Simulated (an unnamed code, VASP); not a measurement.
# SrTe in VASP and in the unnamed code

The input POSCAR:

```
SrTe
1.0
    0.0000000000      3.3527582052      3.2618984579
    3.3527582052      0.0000000000      3.2618984579
    3.3527582052      3.3527582052      0.0000000000
Sr Te
1 1
Direct
    0.0000000000      0.0000000000      0.0000000000
    0.5000000000      0.5000000000      0.5000000000
```

Contents of INCAR.step1:

```
SYSTEM = SrTe
PREC     = Accurate       ! precision mode
ENCUT    = 520            ! plane-wave cutoff, eV
EDIFF    = 1E-5           ! SCF threshold, eV
ISMEAR   = 0              ! smearing method
SIGMA    = 0.01           ! smearing width, eV
LREAL    = .False.        ! projectors in reciprocal space
LASPH    = .True.         ! aspherical terms in the spheres
NELM     = 100            ! most SCF steps
ALGO     = Normal         ! electronic algorithm
ISIF     = 2              ! what is computed and relaxed
LWAVE    = .True.         ! write WAVECAR
LCHARG   = .False.        ! write CHGCAR
GGA      = PE             ! functional
NBANDS   = 15             ! bands
```

File INCAR.step2:

```
SYSTEM = SrTe
PREC     = Accurate       ! precision mode
ENCUT    = 520            ! plane-wave cutoff, eV
EDIFF    = 1E-6           ! SCF threshold, eV
ISMEAR   = 0              ! smearing method
SIGMA    = 0.01           ! smearing width, eV
LREAL    = .False.        ! projectors in reciprocal space
LASPH    = .True.         ! aspherical terms in the spheres
NELM     = 100            ! most SCF steps
ALGO     = Normal         ! electronic algorithm
ISIF     = 2              ! what is computed and relaxed
LWAVE    = .False.        ! write WAVECAR
LCHARG   = .False.        ! write CHGCAR
GGA      = PE             ! functional
LHFCALC  = .True.         ! exact exchange
HFSCREEN = 0.2079         ! screening, 1/A
PRECFOCK = Normal       
ISTART   = 1            
NBANDS   = 15             ! bands
```

KPOINTS

```
Automatic mesh
0
Gamma
  4 4 4
  0 0 0
```

Input for the unnamed code:

```yaml
crystal:
  lattice:
    - [0.0, 3.3527582052, 3.2618984579]
    - [3.3527582052, 0.0, 3.2618984579]
    - [3.3527582052, 3.3527582052, 0.0]
  atoms:
    - { symbol: Sr, position: [0.0, 0.0, 0.0] }
    - { symbol: Te, position: [0.5, 0.5, 0.5] }
kpoints:
  mp_grid: { grid: [4, 4, 4] }
  band_path:
    path:
      - [0.0, 0.0, 0.0]
      - [0.5, 0.0, 0.5]
      - [0.625, 0.25, 0.625]
      - [0.375, 0.375, 0.75]
      - [0.5, 0.5, 0.5]
      - [0.5, 0.25, 0.75]
      - [0.5, 0.5, 0.0]
    npoints: 1
hamiltonian:
  xc: hse06
scf:
  occupations: { method: fixed }
  n_extra_bands: 4
output:
  forces: true
  stress: true
  eigenvalues: true
  write_density: true
  write_potential: true
  elf: true
  volumetric_format: npy
```

Change from the starting cell: uniaxial_z strain -2.7%.

Alike in both runs: task single point; functional HSE06; k mesh 4 × 4 × 4; no spin polarisation.

|  | VASP | unnamed code |
| --- | --- | --- |
| version | VASP 6.6.1 | unnamed code |
| potentials or method | VASP PAW PBE potentials, release 64 (Sr_sv, Te) | plane waves, PAW |
| plane-wave cutoff (eV) | 520 | 420 |
| occupations | gaussian, width 0.01 eV | fixed |
| valence electrons in the cell | 16 | 26 |

```tsv
	VASP	unnamed code	unnamed code less VASP
gap on the k mesh at the Fermi level (eV)	2.39	2.39	+0.001
pressure (GPa)	0.9	1.0	+0.02
largest component of the traceless stress (GPa)	1.49	1.48	-0.007
```

The two sets of potentials don't hold the same shells in valence. The unnamed code warned: «stress_exchange_threshold_loose».

Caveats: the PAW data sets were made with another functional, which shifts forces and pressure a little (VASP); spin-orbit coupling is left out, which moves the levels of the heavy elements. A k mesh can miss the band edges.

How long it took:

|  | VASP | unnamed code |
| --- | --- | --- |
| wall time | not given | 57 s |
| run on | 1 core | 4 threads |
| processor | AMD EPYC 9R45 (Zen 5) | not recorded |
| launch command | `mpirun -np 1 vasp_std > vasp.out` | `dft run input.yaml --threads 4 --pin off --max-ram 3686MiB --backend cpu --events-out ev --progress --plain --runs-dir out` |

Each time is that of a single run on a host shared with other jobs, which can slow it. A run may also have computed things that aren't shown. The unnamed code was a development build. These times show the scale of the cost.
